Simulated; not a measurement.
The calculation used DFT PBE, scalar-relativistic, plane waves, PAW. Settings: cutoff 420 eV, Γ-centred meshes spaced at most about 0.3 Å⁻¹, and about 0.25 Å⁻¹ or finer for metals (2π included), Gaussian smearing. No spin polarisation.

Each guess is relaxed in cell and atoms at zero pressure, on a coarse mesh first where it starts far from rest and then on a converged one. The steps can't lower the symmetry of the start, but it can rise. Energies are static (0 K, no zero-point motion).

Two unrelaxed guesses for La2Ge2W:

A.

```cif
data_structure
_symmetry_space_group_name_H-M 'I4/mmm'
_symmetry_Int_Tables_number 139
_cell_length_a 3.7529
_cell_length_b 3.7529
_cell_length_c 14.8160
_cell_angle_alpha 90.000
_cell_angle_beta 90.000
_cell_angle_gamma 90.000
_cell_volume 208.67
loop_
_atom_site_label
_atom_site_type_symbol
_atom_site_symmetry_multiplicity
_atom_site_Wyckoff_symbol
_atom_site_fract_x
_atom_site_fract_y
_atom_site_fract_z
_atom_site_occupancy
La1 La 4 e 0.50000 0.50000 0.17768 1
Ge1 Ge 4 e 0.50000 0.50000 0.35046 1
W1 W 2 a 0.00000 0.00000 0.00000 1
```

B.

```cif
data_structure
_symmetry_space_group_name_H-M 'P6/mmm'
_symmetry_Int_Tables_number 191
_cell_length_a 4.3518
_cell_length_b 4.3518
_cell_length_c 7.5942
_cell_angle_alpha 90.000
_cell_angle_beta 90.000
_cell_angle_gamma 120.000
_cell_volume 124.55
loop_
_atom_site_label
_atom_site_type_symbol
_atom_site_symmetry_multiplicity
_atom_site_Wyckoff_symbol
_atom_site_fract_x
_atom_site_fract_y
_atom_site_fract_z
_atom_site_occupancy
La1 La 2 e 0.00000 0.00000 0.18147 1
Ge1 Ge 2 d 0.33333 0.66667 0.50000 1
W1 W 1 b 0.00000 0.00000 0.50000 1
```

**Question.** Do they relax into the same structure? If not, which is lower?

**Answer.** No. A ends lower, by 0.31 eV/atom. A: I4/mmm at 20.9 Å³/atom → I4/mmm at 26.4 Å³/atom; B: P6/mmm at 24.9 Å³/atom → P6/mmm at 32.7 Å³/atom. Counting Ge atoms around La and W (those within 1.25 times the shortest such distance or 1.15 times the sum of covalent radii, 1.27 where that leaves under three), the end of A has La 5, W 2 and the end of B has La 6, W 6. End of A. Conventional cell: a = 4.274 Å, c = 14.443 Å. Around La lie 5 Ge at 3.04–3.12 Å, 1 La at 3.40 Å and 4 W at 3.47 Å; Ge is surrounded by 1 W at 2.48 Å and 5 La at 3.04–3.12 Å; W is surrounded by 2 Ge at 2.48 Å and 8 La at 3.47 Å. End of B. Conventional cell: a = 4.655 Å, c = 8.722 Å. Around La lie 1 W at 2.59 Å, 1 La at 3.55 Å and 6 Ge at 3.73 Å; Ge has 3 W at 2.69 Å and 3 Ge at 2.69 Å; around W lie 2 La at 2.59 Å and 6 Ge at 2.69 Å.

Ends held by symmetry can be saddle points. Neither end is the lowest form computed: that has space group P-3m1 (No. 164) and lies 164 meV/atom below the better end. Even the lowest of the cells shown lies +0.04 eV/atom against the elements. Spin–orbit coupling, which can matter for W, is left out. Some types were kept out of the candidates beforehand, so the set may lack a known form.
